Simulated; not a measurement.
**Rb2S: response at fixed volumes**

The task, for Rb2S: compute its response at set volumes.

Program: an electronic-structure code. Level of theory: DFT PBEsol, scalar-relativistic, plane waves, PAW. These are calculated values, not measurements.

3 further runs of the same task are left out: 3 set aside as unsound or not needed.

## Step 1: The starting structure

Symmetry: Fm-3m, No. 225, cubic system. Conventional cell: a = 7.502 Å, b = 7.502 Å, c = 7.502 Å, α = 90.00°, β = 90.00°, γ = 90.00°. S (site symmetry m-3m) has 8 Rb at 3.25 Å as nearest neighbours. Rb (site symmetry -43m) has 4 S at 3.25 Å as nearest neighbours.

As a file:

```xyz
3
Lattice="0.0000 3.7509 3.7509 3.7509 0.0000 3.7509 3.7509 3.7509 0.0000" Properties=species:S:1:pos:R:3 pbc="T T T"
S     0.0000    0.0000    0.0000
Rb    1.8755    1.8755    1.8755
Rb    5.6264    5.6264    5.6264
```

This is a trial structure built by rule; it need not be a known or stable form of this composition.

The cell is the ideal cubic antifluorite prototype; whether it is the stable structure of this composition wasn't checked.

## Step 2: Single point at 0.932 V0

The input, input.yaml:

```yaml
crystal:
  lattice:
    - [0.0, 3.7509, 3.7509]
    - [3.7509, 0.0, 3.7509]
    - [3.7509, 3.7509, 0.0]
  atoms:
    - { symbol: S, position: [0.0, 0.0, 0.0] }
    - { symbol: Rb, position: [0.25, 0.25, 0.25] }
    - { symbol: Rb, position: [0.75, 0.75, 0.75] }
basis:
  ecutwfc: 420
kpoints:
  mp_grid: { grid: [6, 6, 6] }
hamiltonian:
  xc: pbesol
scf:
  occupations: { method: gaussian, width: 0.02 }
output:
  forces: true
  stress: true
  eigenvalues: true
```

Run with:

```
$ dft run input.yaml --threads 1 --pin off --max-ram 1228MiB --backend cpu --events-out ev --progress --plain --runs-dir out
```

The log of the run:

```text
Warning: RAYON_NUM_THREADS=1 ignored (pool sized by the plan → 1); use --threads N
Engine: dft, x86_64-unknown-linux-gnu
Pseudopotentials: kind: paw
Pseudopotential: S, paw, valence charge 6, recommended cutoff 420 eV (normal), S.paw
Pseudopotential: Rb, paw, valence charge 9, recommended cutoff 420 eV (normal), Rb.paw
Functional definition: PBEsol
  exchange = pbesol_x
  correlation = pbesol_c
Crystal: 3 atoms, lattice volume = 105.545 Å³
Basis set: ecut = 420 eV, 2085 PW (Γ), exchange–correlation on 72×72×72 points (8 copies of the dense FFT grid, shifted against one another)
Bands: 16, of which v1, the nominal top of the filled ones, is band 12 counted from 1 (11 counted from 0)
Symmetry: 48 space group operations
Space group: Fm-3m (ITA 225), of the structure as read, at distance tolerance 4.7e-5 Å
k-points: 16 of 216
Non-local potential: S, projectors of the file, l = 0: 2, l = 1: 2, l = 2: 2
Non-local potential: Rb, projectors of the file, l = 0: 3, l = 1: 2, l = 2: 2
PAW form: soft (Blöchl's): semilocal exchange-correlation on the pseudo side does not see the compensation charge
PAW frozen core: S, regenerated for the run's functional, and the local potential with it (the file was generated under x = pbe(κ = 0.804, μ = 0.2195149727645171), c = pbe(β = 0.06672455060314922))
PAW frozen core: Rb, regenerated for the run's functional, and the local potential with it (the file was generated under x = pbe(κ = 0.804, μ = 0.2195149727645171), c = pbe(β = 0.06672455060314922))
PAW one-centre angular grid: S, 110 points (default); XC on 64 Gauss nodes
PAW one-centre angular grid: Rb, 110 points (default); XC on 64 Gauss nodes
Initial density: superposition of atomic densities (neutral atoms: chi_scale 0, normalization atom), corrected by the library's trained network
Initial wavefunctions: pseudopotential atomic-orbital guess
Functional: x = pbesol(κ = 0.804, μ = 0.12345679012345678), c = pbesol(β = 0.046)
SCF iter   1: F=—  HF=-7321.944494 eV  |F-HF|=—  |Δ(HF+E_count)|=         —  Δρ=2.59e-3  dr2=1.38e-2  ethr=1.77e-3  ⟨swp⟩=8.1  Hψ=1581  notcnv=0
preconditioner: auto → none  [insulator: Δε(μ)=2.048 eV  Ē_g=12.110 eV  σ=0.020 eV  W_gap=1.00  n_scr=14 (ndim 8)  ℏωp=16.2 eV  f_vac=0.107  D(μ)=0.00/eV (n_scr^D=0)  ε∞_Penn≈2.8]
SCF iter   2: F=—  HF=-7321.942339 eV  |F-HF|=—  |Δ(HF+E_count)|=   2.15e-3  Δρ=1.22e-3  dr2=2.42e-3  ethr=5.74e-5  ⟨swp⟩=3.1  Hψ=560  notcnv=0
SCF iter   3: F=—  HF=-7321.941694 eV  |F-HF|=—  |Δ(HF+E_count)|=   6.45e-4  Δρ=4.52e-4  dr2=1.27e-4  ethr=1.01e-5  ⟨swp⟩=2.0  Hψ=324  notcnv=0
SCF iter   4: F=—  HF=-7321.941744 eV  |F-HF|=—  |Δ(HF+E_count)|=   4.99e-5  Δρ=7.41e-5  dr2=3.50e-6  ethr=5.31e-7  ⟨swp⟩=2.9  Hψ=409  notcnv=0
SCF iter   5: F=—  HF=-7321.941736 eV  |F-HF|=—  |Δ(HF+E_count)|=   8.38e-6  Δρ=5.93e-6  dr2=5.41e-8  ethr=1.46e-8  ⟨swp⟩=2.6  Hψ=420  notcnv=0
SCF iter   6: F=-7321.941736 eV  HF=-7321.941736 eV  |F-HF|=7.25e-9  |Δ(HF+E_count)|=   1.92e-7  Δρ=1.96e-6  dr2=4.95e-9  ethr=2.25e-10  ⟨swp⟩=3.9  Hψ=1306  notcnv=0
SCF 1 converged in 6 iterations: F = -7321.941736 eV  dr2 = 4.95e-9
SCF converged after 6 iterations
Free energy (F): -7321.941736 eV
Harris-Foulkes:  -7321.941736 eV  (|F-HF|=7.25e-9)
Internal energy: -7321.941736 eV  (E = F + TS)
E sigma→0 (E₀):  -7321.941736 eV
Fermi energy:    4.911648 eV
--- Per-component energies (eV) ---
  E_band       = -154.803284
  E_kinetic    = 494.794772
  E_local      = -1233.950736  (includes V_loc(G=0)·N_el)
  E_nonlocal   = 378.145002
  E_hartree    = 324.939553
  E_xc         = -356.588156
  E_vxc        = -362.533242  (∫ρ·V_xc dr)
  E_paw        = -5722.655564  (= ΣΔE_a)
  E_vpaw       = -81.136367  (= ΣTr[D̂ρ^β])
  E_aug_tail   = -0.000001  (compensation charges beyond the density's cutoff)
  E_ewald      = -1206.935897
  E_core_change = 0.309291  (= ΣΔE_core)
  E_smearing   = -0.000000  (= −TS)
  E_closure    = -0.000000  (closes the sum)
  Σ components = -7321.941736   (vs F -7321.941736, Δ=0.00e0)
--- Forces (eV/Å), atoms counted from 1 ---
  atom   1  S     -0.00000000     0.00000000    -0.00000000
  atom   2  Rb    -0.00000000     0.00000000     0.00000000
  atom   3  Rb     0.00000000    -0.00000000    -0.00000000
  max |Σ_I F_I| component: 3.70e-17 eV/Å
--- Stress (GPa, compression-positive) ---
        1.391970      -0.000000      -0.000000
        0.000000       1.391970      -0.000000
        0.000000       0.000000       1.391970
  P = ⅓ Tr σ = 1.3920 GPa (13.920 kbar)
--- Band table (eV; the first three rows and the last of 16) ---
  k-point 0: bands = ["-22.2009", "-22.0276", "-6.5257", "-6.5257", "-6.5257", "-6.0266", "-6.0266", "-6.0266", "-5.8983", "3.3131", "3.3131", "3.3131", "5.9774", "8.4421", "8.4421", "10.7914"]
  k-point 1: bands = ["-22.1887", "-22.0387", "-6.5580", "-6.4993", "-6.4993", "-6.3742", "-6.0674", "-6.0674", "-5.5096", "3.2273", "3.3829", "3.3829", "6.5561", "8.5876", "8.5876", "10.1463"]
  k-point 2: bands = ["-22.1559", "-22.0693", "-6.8291", "-6.4226", "-6.4226", "-6.3874", "-6.1727", "-6.1727", "-5.2152", "3.2285", "3.5294", "3.5294", "7.5614", "8.9743", "8.9743", "9.4859"]
  k-point 15: bands = ["-22.1251", "-22.0965", "-7.2790", "-6.7259", "-6.5063", "-6.1371", "-5.9195", "-5.8831", "-5.1371", "3.1609", "3.6233", "3.8363", "7.1163", "8.8754", "9.4152", "10.2894"]
```

Wall time 0.89 s (1 thread of an x86-64 CPU, shared host); peak memory 0.36 GiB.

## Step 3: Changed: mixing.algorithm msr1, mixing.beta 0.05, mixing.ndim 8

input.yaml: that of step 2 with these lines changed.

```diff
@@ -17,5 +17,6 @@
   occupations: { method: gaussian, width: 0.02 }
+  mixing: { algorithm: msr1, beta: 0.05, ndim: 8 }
 output:
   forces: true
+  eigenvalues: true
   stress: true
-  eigenvalues: true
```

Run with:

```
$ dft run input.yaml --threads 1 --pin off --max-ram 1228MiB --backend cpu --events-out ev --progress --plain --runs-dir out
```

The log of the run:

```text
Warning: RAYON_NUM_THREADS=1 ignored (pool sized by the plan → 1); use --threads N
Engine: dft, x86_64-unknown-linux-gnu
Pseudopotentials: kind: paw
Pseudopotential: S, paw, valence charge 6, recommended cutoff 420 eV (normal), S.paw
Pseudopotential: Rb, paw, valence charge 9, recommended cutoff 420 eV (normal), Rb.paw
Functional definition: PBEsol
  exchange = pbesol_x
  correlation = pbesol_c
Crystal: 3 atoms, lattice volume = 105.545 Å³
Basis set: ecut = 420 eV, 2085 PW (Γ), exchange–correlation on 72×72×72 points (8 copies of the dense FFT grid, shifted against one another)
Bands: 16, of which v1, the nominal top of the filled ones, is band 12 counted from 1 (11 counted from 0)
Symmetry: 48 space group operations
Space group: Fm-3m (ITA 225), of the structure as read, at distance tolerance 4.7e-5 Å
k-points: 16 of 216
Non-local potential: S, projectors of the file, l = 0: 2, l = 1: 2, l = 2: 2
Non-local potential: Rb, projectors of the file, l = 0: 3, l = 1: 2, l = 2: 2
PAW form: soft (Blöchl's): semilocal exchange-correlation on the pseudo side does not see the compensation charge
PAW frozen core: S, regenerated for the run's functional, and the local potential with it (the file was generated under x = pbe(κ = 0.804, μ = 0.2195149727645171), c = pbe(β = 0.06672455060314922))
PAW frozen core: Rb, regenerated for the run's functional, and the local potential with it (the file was generated under x = pbe(κ = 0.804, μ = 0.2195149727645171), c = pbe(β = 0.06672455060314922))
PAW one-centre angular grid: S, 110 points (default); XC on 64 Gauss nodes
PAW one-centre angular grid: Rb, 110 points (default); XC on 64 Gauss nodes
Initial density: superposition of atomic densities (neutral atoms: chi_scale 0, normalization atom), corrected by the library's trained network
Initial wavefunctions: pseudopotential atomic-orbital guess
Functional: x = pbesol(κ = 0.804, μ = 0.12345679012345678), c = pbesol(β = 0.046)
SCF iter   1: F=—  HF=-7321.944494 eV  |F-HF|=—  |Δ(HF+E_count)|=         —  Δρ=2.59e-3  dr2=1.38e-2  ethr=1.77e-3  ⟨swp⟩=8.1  Hψ=1581  notcnv=0
preconditioner: auto → none  [insulator: Δε(μ)=2.048 eV  Ē_g=12.110 eV  σ=0.020 eV  W_gap=1.00  n_scr=14 (ndim 8)  ℏωp=16.2 eV  f_vac=0.107  D(μ)=0.00/eV (n_scr^D=0)  ε∞_Penn≈2.8]
SCF iter   2: F=—  HF=-7321.943953 eV  |F-HF|=—  |Δ(HF+E_count)|=   5.40e-4  Δρ=2.19e-3  dr2=9.81e-3  ethr=5.74e-5  ⟨swp⟩=1.6  Hψ=420  notcnv=0
SCF iter   3: F=—  HF=-7321.941737 eV  |F-HF|=—  |Δ(HF+E_count)|=   2.22e-3  Δρ=7.81e-4  dr2=6.22e-4  ethr=4.09e-5  ⟨swp⟩=2.2  Hψ=376  notcnv=0
SCF iter   4: F=—  HF=-7321.941730 eV  |F-HF|=—  |Δ(HF+E_count)|=   6.13e-6  Δρ=3.86e-4  dr2=1.03e-4  ethr=2.59e-6  ⟨swp⟩=2.0  Hψ=331  notcnv=0
SCF iter   5: F=—  HF=-7321.941747 eV  |F-HF|=—  |Δ(HF+E_count)|=   1.69e-5  Δρ=7.90e-5  dr2=3.37e-6  ethr=4.29e-7  ⟨swp⟩=2.9  Hψ=417  notcnv=0
SCF iter   6: F=—  HF=-7321.941736 eV  |F-HF|=—  |Δ(HF+E_count)|=   1.17e-5  Δρ=1.02e-5  dr2=6.91e-8  ethr=4.17e-10  ⟨swp⟩=5.7  Hψ=1669  notcnv=0
SCF iter   7: F=-7321.941736 eV  HF=-7321.941736 eV  |F-HF|=1.05e-8  |Δ(HF+E_count)|=   1.56e-7  Δρ=4.32e-6  dr2=1.33e-8  ethr=2.88e-10  ⟨swp⟩=3.6  Hψ=1137  notcnv=0
SCF 1 converged in 7 iterations: F = -7321.941736 eV  dr2 = 1.33e-8
SCF converged after 7 iterations
Free energy (F): -7321.941736 eV
Harris-Foulkes:  -7321.941736 eV  (|F-HF|=1.05e-8)
Internal energy: -7321.941736 eV  (E = F + TS)
E sigma→0 (E₀):  -7321.941736 eV
Fermi energy:    4.911613 eV
--- Per-component energies (eV) ---
  E_band       = -154.803355
  E_kinetic    = 494.795096
  E_local      = -1233.950872  (includes V_loc(G=0)·N_el)
  E_nonlocal   = 378.144676
  E_hartree    = 324.939781
  E_xc         = -356.588319
  E_vxc        = -362.533442  (∫ρ·V_xc dr)
  E_paw        = -5722.655492  (= ΣΔE_a)
  E_vpaw       = -81.136406  (= ΣTr[D̂ρ^β])
  E_aug_tail   = -0.000001  (compensation charges beyond the density's cutoff)
  E_ewald      = -1206.935897
  E_core_change = 0.309291  (= ΣΔE_core)
  E_smearing   = -0.000000  (= −TS)
  E_closure    = -0.000000  (closes the sum)
  Σ components = -7321.941736   (vs F -7321.941736, Δ=0.00e0)
--- Forces (eV/Å), atoms counted from 1 ---
  atom   1  S     -0.00000000     0.00000000     0.00000000
  atom   2  Rb    -0.00000000     0.00000000     0.00000000
  atom   3  Rb    -0.00000000    -0.00000000     0.00000000
  max |Σ_I F_I| component: 9.25e-17 eV/Å
--- Stress (GPa, compression-positive) ---
        1.391917      -0.000000       0.000000
       -0.000000       1.391917      -0.000000
       -0.000000       0.000000       1.391917
  P = ⅓ Tr σ = 1.3919 GPa (13.919 kbar)
--- Band table (eV; the first three rows and the last of 16) ---
  k-point 0: bands = ["-22.2009", "-22.0276", "-6.5257", "-6.5257", "-6.5257", "-6.0266", "-6.0266", "-6.0266", "-5.8984", "3.3131", "3.3131", "3.3131", "5.9774", "8.4421", "8.4421", "10.7914"]
  k-point 1: bands = ["-22.1887", "-22.0387", "-6.5580", "-6.4993", "-6.4993", "-6.3743", "-6.0674", "-6.0674", "-5.5097", "3.2273", "3.3829", "3.3829", "6.5560", "8.5876", "8.5876", "10.1462"]
  k-point 2: bands = ["-22.1559", "-22.0693", "-6.8291", "-6.4226", "-6.4226", "-6.3874", "-6.1727", "-6.1727", "-5.2152", "3.2285", "3.5294", "3.5294", "7.5614", "8.9743", "8.9743", "9.4859"]
  k-point 15: bands = ["-22.1251", "-22.0964", "-7.2790", "-6.7259", "-6.5063", "-6.1371", "-5.9195", "-5.8831", "-5.1371", "3.1608", "3.6233", "3.8362", "7.1162", "8.8755", "9.4152", "10.2894"]
```

Wall time 1 s (1 thread of an x86-64 CPU, shared host); peak memory 0.36 GiB.

```tsv
run	ending	energy change	pressure (GPa)	gap (eV)	force (eV/Å)	cycles	time
step 2	converged	0	1.4	2.13	0.00	6	0.89 s
variant	converged	0.0 meV/atom	1.4	2.13	0.00	7	1 s
```

With the changed mixing the energy agrees within 0.5 meV/atom. Cost: 7 SCF cycles against 6.

(Continued in part 2 of 2.)
